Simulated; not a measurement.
**TiSeTe: the cell at several levels of theory**

Cell and atoms of a free-standing Janus 2H monolayer of TiSeTe are relaxed in turn with PBE, r2SCAN, PBEsol, LDA and HSE06. This is a trial cell built on a prototype, not taken from a measured structure, and it needn't be the compound's ground state.

Program: an electronic-structure code. PAW datasets, plane waves, zero pressure. The structure was generated, not taken from experiment, and needn't be the ground state; spin polarisation is off.

### 1 Starting point

In-plane lattice: a = 3.831 Å, b = 3.831 Å, γ = 120.0°; thickness between the outer nuclei 3.74 Å. Near Ti stand 3 Se at 2.90 Å and 3 Te at 2.90 Å; near Se stand 3 Ti at 2.90 Å; near Te stand 3 Ti at 2.90 Å.

As a file:

```
CELL_PARAMETERS angstrom
3.83121 0.00000 0.00000
-1.91561 3.31793 0.00000
0.00000 0.00000 18.00000
ATOMIC_POSITIONS crystal
Ti 0.33333 0.66667 0.50000
Se 0.66667 0.33333 0.60391
Te 0.66667 0.33333 0.39609
```
The sheet repeats along a and b alone.

### 2 Relaxing with PBE

input.yaml

```yaml
crystal:
  lattice:
    - [3.831214715, 0.0, 0.0]
    - [-1.9156073575, 3.3179292705, 0.0]
    - [0.0, 0.0, 18.0]
  atoms:
    - { symbol: Ti, position: [0.3333333333, 0.6666666667, 0.5] }
    - { symbol: Se, position: [0.6666666667, 0.3333333333, 0.6039087106] }
    - { symbol: Te, position: [0.6666666667, 0.3333333333, 0.3960912894] }
  periodic: [true, true, false]
kpoints:
  mp_grid: { grid: [12, 12, 1] }
hamiltonian:
  xc: pbe
scf:
  occupations: { method: fermi_dirac, width: 0.02 }
relax:
  f_tol: 0.005
  cell: {}
output:
  write_density: true
  write_potential: true
  elf: true
  volumetric_format: npy
```

Command:

```bash
dft run input.yaml --threads 4 --pin off --max-ram 5529MiB --backend cpu --events-out ev --progress --plain --runs-dir out
```

The log of the run (excerpt; [...] marks lines left out):

```text
Warning: crystal.periodic: the lattice vector that does not repeat stood 0.000° off the slab's normal, 18.000 Å along it as the deck builds it. The run solves the slab on a vector along the normal, 31.281 Å long, with every atom where it was (on the deck's vector they left 14.26 Å outside [...]
Warning: RAYON_NUM_THREADS=4 ignored (pool sized by the plan → 4); use --threads N
[...]
Pseudopotentials: kind: paw
Pseudopotential: Ti, paw, valence charge 12, recommended cutoff 420 eV (normal), Ti.paw
Pseudopotential: Se, paw, valence charge 16, recommended cutoff 420 eV (normal), Se.paw
Pseudopotential: Te, paw, valence charge 16, recommended cutoff 420 eV (normal), Te.paw
Functional definition: PBE
[...]
Crystal: 3 atoms, lattice volume = 397.640 Å³
[...]
       -0.000000      -0.005431       0.000000
       -0.000000       0.000000      -0.000000
  P = ½ c Tr σ = -0.0054 N/m
--- Band table (eV; the first three rows and the last of 19) ---
[...]
  the weakly bound empty levels are not read free of the cell's end (no_gap_told)
--- Relaxed structure (6 steps of the walk, 6 accepted, 1 SCFs on fresh bases) ---
  F+E_penalty+E_count = -14951.15225037 eV   max|allowed force component| = 1.857e-3 eV/Å   (the final SCF, on the basis selected at the relaxed cell)
  cell:  # Å, volume = 355.7080 Å³
    - [3.6235831317912788, -4.281234019509875e-33, -4.78276315045653e-80]
    - [-1.8117915658956394, 3.138115044856023, 2.539581175696918e-80]
    - [-3.9050710612758465e-79, 1.3972253865878918e-80, 31.2814271632]
  atoms:
    - { symbol: Ti, position: [0.33333333333333337, 0.6666666666666667, 0.29237057285880624] }
    - { symbol: Se, position: [0.6666666666666665, 0.33333333333333337, 0.3394144450450962] }
    - { symbol: Te, position: [0.6666666666666665, 0.33333333333333337, 0.23134695683423379] }
```

It took 12 s on 4 threads of AMD EPYC 9R45 (Zen 5), shared host; peak memory 0.84 GiB.

The steps:

| step | energy change (meV/atom) | largest force (eV/Å) | area (Å²/atom) |
| --- | --- | --- | --- |
| 1 | 0.0 | 2.5442 | 4.237 |
| 2 | -201.3 | 1.1121 | 4.183 |
| 3 | -213.1 | 1.0215 | 4.155 |
| 4 | -276.4 | 0.5656 | 3.755 |
| 5 | -281.8 | 0.0254 | 3.798 |
| 6 | -281.8 | 0.0018 | 3.790 |
| 7 | -281.5 | 0.0019 | 3.790 |

The table lists every geometry solved, with passes on a fresh basis, whose energies don't compare exactly with the rows above.

```
                       before  after    change
                a (Å)   3.831  3.624   -5.42 %
       area (Å²/atom)   4.237  3.790  -10.55 %
shortest distance (Å)   2.897  2.558  -11.70 %
        thickness (Å)   3.741  3.381  -0.360 Å
```

Density in a lattice plane of the grid's cell (edges 3.62 and 31.28 Å, at 0.333 of the third edge), which holds Se and Te.

Ten even steps from ' ' (0.00 e/Å³) to '@' (15.13 e/Å³):
```
            
            
            
            
            
            
            
            
            
            
            
            
      ..@@..
            
        ::  
            
            
            
            
            
```
Columns run along the first of these edges and rows up along the second, over one cell in 6 and 20 even steps from the bottom left corner. Atoms in the plane (fractional): Se at (0.67, 0.34), Te at (0.67, 0.23).

ELF in the same plane.

Ten even steps from '0' (0.00) to '9' (0.77):
```
000000
000000
000000
000000
000000
000000
000000
000000
000000
000000
000000
101676
818959
101666
838525
707989
000353
000000
000000
000000
```
Columns run along the first of these edges and rows up along the second, over one cell in 6 and 20 even steps from the bottom left corner. Atoms in the plane (fractional): Se at (0.67, 0.34), Te at (0.67, 0.23).

Both are smooth fields of the valence electrons: close to the nuclei they are not physical.

The highest ELF values outside the cores: 0.87 beside Se, off the lines to its neighbours, 0.9 Å from Se; 0.86 beside Te, off the lines to its neighbours, 1.5 Å from Te; 0.81 on the Se–Ti line, 0.9 Å from Se.

### 3 Relaxation with r2SCAN

The cell of step 2 is the starting point.

input.yaml

```yaml
crystal:
  lattice:
    - [3.6235831318, 0.0, 0.0]
    - [-1.8117915659, 3.1381150449, 0.0]
    - [0.0, 0.0, 31.2814271632]
  atoms:
    - { symbol: Ti, position: [0.3333333333, 0.6666666667, 0.2923705729] }
    - { symbol: Se, position: [0.6666666667, 0.3333333333, 0.339414445] }
    - { symbol: Te, position: [0.6666666667, 0.3333333333, 0.2313469568] }
  periodic: [true, true, false]
kpoints:
  mp_grid: { grid: [12, 12, 1] }
hamiltonian:
  xc: r2scan
scf:
  occupations: { method: fermi_dirac, width: 0.02 }
relax:
  f_tol: 0.005
  cell: {}
output:
  write_density: true
  write_potential: true
  elf: true
  volumetric_format: npy
```

Command:

```bash
dft run input.yaml --threads 4 --pin off --max-ram 5529MiB --backend cpu --events-out ev --progress --plain --runs-dir out
```

The log of the run (excerpt; [...] marks lines left out):

```text
Warning: RAYON_NUM_THREADS=4 ignored (pool sized by the plan → 4); use --threads N
[...]
[... 1 set-up line as earlier in the session ...]
Pseudopotential: Ti, paw, valence charge 12, recommended cutoff 500 eV (meta_gga), Ti.paw
Pseudopotential: Se, paw, valence charge 16, recommended cutoff 500 eV (meta_gga), Se.paw
Pseudopotential: Te, paw, valence charge 16, recommended cutoff 500 eV (meta_gga), Te.paw
Functional definition: r2SCAN
[...]
Crystal: 3 atoms, lattice volume = 355.708 Å³
[...]
WARN: The output density's exchange-correlation potential varies sharply where the density is thin. Do not read a vacuum level from v_tot or v_xc, or from such a field of the output density. On a cell that repeats whose density bears no net charge and no dipole along the vacuum's axis use [...]
  F+E_penalty+E_count = -14980.14463297 eV   max|allowed force component| = 9.431e-4 eV/Å   (the final SCF, on the basis selected at the relaxed cell)
  cell:  # Å, volume = 357.3696 Å³
    - [3.632036538864221, 6.256778090586397e-19, -7.449003032246626e-129]
    - [-1.8160182694321105, 3.145435910129722, -1.139535812610155e-128]
    - [-6.430525734194402e-128, -1.5071811624225554e-127, 31.2814271632]
  atoms:
    - { symbol: Ti, position: [0.33333333333333337, 0.6666666666666667, 0.29219176513702527] }
    - { symbol: Se, position: [0.6666666666666667, 0.33333333333333337, 0.33889387695399265] }
    - { symbol: Te, position: [0.6666666666666667, 0.33333333333333337, 0.23204633260898194] }
```

It took 18 s on 4 threads of AMD EPYC 9R45 (Zen 5), shared host; peak memory 1.4 GiB.

Ionic steps:

| step | energy change (meV/atom) | largest force (eV/Å) | area (Å²/atom) |
| --- | --- | --- | --- |
| 1 | 0.0 | 0.2573 | 3.790 |
| 2* | 2.6 | 0.4722 | 3.825 |
| 3 | -1.4 | 0.0102 | 3.807 |
| 4 | -1.4 | 0.0009 | 3.808 |
| 5 | -1.4 | 0.0009 | 3.808 |

A star marks a trial step that the optimiser took back.

The table lists every geometry solved, with passes on a fresh basis, whose energies don't compare exactly with the rows above.

|  | before | after | change |
| --- | --- | --- | --- |
| a (Å) | 3.624 | 3.632 | +0.23 % |
| area (Å²/atom) | 3.790 | 3.808 | +0.47 % |
| shortest distance (Å) | 2.558 | 2.556 | -0.08 % |
| thickness (Å) | 3.381 | 3.342 | -0.038 Å |

[end of part 1 of 3]
